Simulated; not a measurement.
**Pb₂CCl₂O₃ — O-17 NMR of the central transition**

Cell: a COD entry, its atoms then relaxed with PBE in this cell.

```cif
data_Pb2CCl2O3
_symmetry_space_group_name_H-M 'P4/mbm'
_symmetry_Int_Tables_number 127
_cell_length_a 8.1600
_cell_length_b 8.1600
_cell_length_c 8.8830
_cell_angle_alpha 90.000
_cell_angle_beta 90.000
_cell_angle_gamma 90.000
loop_
_atom_site_label
_atom_site_type_symbol
_atom_site_symmetry_multiplicity
_atom_site_Wyckoff_symbol
_atom_site_fract_x
_atom_site_fract_y
_atom_site_fract_z
Pb Pb 8 k 0.1666 0.6666 0.2624
C C 4 g 0.3218 0.8218 0.0000
Cl13 Cl 4 e 0.0000 0.0000 0.2511
Cl17 Cl 4 h 0.3538 0.8538 0.5000
O21 O 4 g 0.2084 0.7084 0.0000
O25 O 8 k 0.3723 0.8723 0.1292
```

One atom of each set is listed.

All values are calculated (DFT, r2SCAN, plane waves and PAW, scalar-relativistic, 500 eV cutoff, Γ-centred 3×3×3 k-points, Fermi–Dirac smearing 0.02 eV), not measured.

O-17 has I = 5/2 and Q = -25.58 mb (Pyykkö 2018); at 28.2 T its Larmor frequency is ν₀ = 162.8 MHz. Only the quadrupole interaction is simulated: positions count from each site's isotropic chemical shift, and J coupling is left out, as are shift anisotropy and dipolar coupling, which fast spinning averages.

Problem. What does the O-17 spectrum (fast magic-angle spinning) show for each site?

Solution. 

```tsv
site	first shell	C_Q (MHz)	η	P_Q (MHz)	δ_QIS (ppm)	breadth (kHz)
O21	1 C at 1.31 Å; also 2 Pb at 2.38 Å	-6.43	0.18	6.47	-9.47	3.47
O25	1 C at 1.29 Å; also 3 Pb at 2.65–2.70 Å	-7.51	0.88	8.43	-16.1	5.86
```

δ_QIS = −(ν_Q²/30ν₀²)[I(I+1) − 3/4](1 + η²/3) × 10⁶ ppm with ν_Q = 3|C_Q|/[2I(2I−1)]; it falls as 1/B₀² in ppm, and the breadth as 1/B₀ in kHz.

At O21 V_zz points along its bond to C (within 1°).

The largest force is 0.5 eV/Å, so the atoms aren't at the calculated equilibrium and relaxing them would move these values.

Time and hardware: the run behind this (32 atoms in its input) took 2.3 min of wall time on one thread of Arm Neoverse V1, with a peak memory of 2.2 GiB. Launch command: `dft run input.yaml --threads 1 --pin off --max-ram 3072MiB --backend cpu --events-out ev --progress --plain --runs-dir out`. The host was shared, so the time is rough. The program was a development build.
